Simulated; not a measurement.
`F[SiH](F)[GeH3]` + `CC(=O)O` → `CC(=O)[O][GeH3]` + `F[SiH2]F` at 600 K and 1 bar (cleavage of the Ge–Si bond).

Gas-phase electronic energies from the program, PBE0-D4/def2-TZVP geometries. CCSD(T)/CBS adds triple-zeta CCSD(T) − MP2 to the extrapolated MP2 energy (def2 sets, frozen cores). This one scheme is used for every species. For Ge outer-core shells are correlated without core-valence functions, which leaves a few kJ/mol of doubt a bond. Scalar relativity is left out up to krypton. Each species was taken in one conformer, which may not be the lowest.

```json
{"species": "`F[SiH](F)[GeH3]`", "CCSD(T)/CBS energy (Eh)": "-2567.30741", "H − E (kJ/mol)": "155.9", "S (J/(mol·K))": "427.0"}
{"species": "`CC(=O)O`", "CCSD(T)/CBS energy (Eh)": "-228.87529", "H − E (kJ/mol)": "204.1", "S (J/(mol·K))": "348.2"}
{"species": "`CC(=O)[O][GeH3]`", "CCSD(T)/CBS energy (Eh)": "-2306.19992", "H − E (kJ/mol)": "259.9", "S (J/(mol·K))": "443.6"}
{"species": "`F[SiH2]F`", "CCSD(T)/CBS energy (Eh)": "-489.99391", "H − E (kJ/mol)": "92.8", "S (J/(mol·K))": "309.1"}
```

H − E and S are ideal-gas, rigid-rotor, harmonic terms from PBE0-D4/def2-TZVP, for one conformer and one mirror image of each species. 1 Eh = 2625.50 kJ/mol, R = 8.31446 J/(mol·K).

Question: By hand: ΔE, ΔH, ΔS and ΔG.

Answer: ΔE = (-2306.19992) + (-489.99391) − (-2567.30741) − (-228.87529) = -0.01113 Eh = -29.2 kJ/mol. Δ(H − E) = 259.9 + 92.8 − 155.9 − 204.1 = -7.3, so ΔH = -36.5 kJ/mol. ΔS = 443.6 + 309.1 − 427.0 − 348.2 = -22.5 J/(mol·K). ΔG = -36.5 − 600 × (-22.5)/1000 = -23.0 kJ/mol.

Question: By hand: the equilibrium constant, and the temperature at which ΔG would vanish if ΔH and ΔS stayed fixed.

Answer: log₁₀ K = −ΔG/(RT ln 10) = 2.0. ΔG = 0 at ΔH/ΔS = 1622 K.

TΔS isn't small against ΔH here. A doubt of 5 kJ/mol in ΔE shifts log₁₀ K by 0.4 here. Other conformers and mirror images would add mixing entropy, several J/(mol·K) or more a flexible species. These are equilibria of isolated gas molecules and say nothing of rates. Largest T1 diagnostic: 0.015 (customary marks: 0.02 for closed shells, 0.045 for open ones).

Wall times of runs on species here (5 to 11 atoms): PBE0-D4/def2-TZVP relaxation (4 runs), 2.6 to 36 s each; PBE0-D4/def2-TZVP vibrational analysis (4 runs), 4.1 s to 3.2 min each. They ran on 2 to 4 threads of various Arm Neoverse and Intel Xeon processors (where recorded). Some hosts were shared with other jobs. The program was a development build.
